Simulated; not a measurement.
Level of theory: DFT PBE, scalar-relativistic, plane waves, PAW. Settings: cutoff 420 eV, Γ-centred meshes spaced at most about 0.3 Å⁻¹ (2π included), Gaussian smearing. No spin polarisation.

All energies are static (0 K, no zero-point motion).

Question: Order these relaxed structures of Si₃GeO₈ by energy, lowest first, with the energy over the lowest of them.
A.

```cif
data_structure
_symmetry_space_group_name_H-M 'P-4'
_symmetry_Int_Tables_number 81
_cell_length_a 5.0157
_cell_length_b 5.0157
_cell_length_c 7.4737
_cell_angle_alpha 90.000
_cell_angle_beta 90.000
_cell_angle_gamma 90.000
_cell_volume 188.02
loop_
_atom_site_label
_atom_site_type_symbol
_atom_site_symmetry_multiplicity
_atom_site_Wyckoff_symbol
_atom_site_fract_x
_atom_site_fract_y
_atom_site_fract_z
_atom_site_occupancy
Si1 Si 1 b 0.00000 0.00000 0.50000 1
Si2 Si 2 g 0.50000 0.00000 0.74230 1
Ge1 Ge 1 c 0.50000 0.50000 0.00000 1
O1 O 4 h 0.74913 0.89618 0.62046 1
O2 O 4 h 0.24106 0.38038 0.13490 1
```

B.

```cif
data_structure
_symmetry_space_group_name_H-M 'Cmmm'
_symmetry_Int_Tables_number 65
_cell_length_a 6.0499
_cell_length_b 6.1011
_cell_length_c 5.4942
_cell_angle_alpha 90.000
_cell_angle_beta 90.000
_cell_angle_gamma 90.000
_cell_volume 202.80
loop_
_atom_site_label
_atom_site_type_symbol
_atom_site_symmetry_multiplicity
_atom_site_Wyckoff_symbol
_atom_site_fract_x
_atom_site_fract_y
_atom_site_fract_z
_atom_site_occupancy
Si1 Si 4 k 0.00000 0.00000 0.74574 1
Si2 Si 2 c 0.50000 0.00000 0.50000 1
Ge1 Ge 2 b 0.50000 0.00000 0.00000 1
O1 O 8 o 0.69749 0.00000 0.73798 1
O2 O 4 i 0.50000 0.68457 0.00000 1
O3 O 4 j 0.50000 0.69274 0.50000 1
```

Answer: A (0 meV/atom), B (157 meV/atom). Forms: A P-4; B Cmmm. Counting O atoms around Ge and Si (those within 1.25 times the shortest such distance or 1.15 times the sum of covalent radii): A has Si 4, Ge 4; B has Si 6, Ge 6. Origin: A, invented, then shaken at random and relaxed again; B, invented. Shaken at random and relaxed again, B came back.

Cells without such a test can be saddle points. Some candidate types were left out of the draw beforehand, so a known form may be missing.
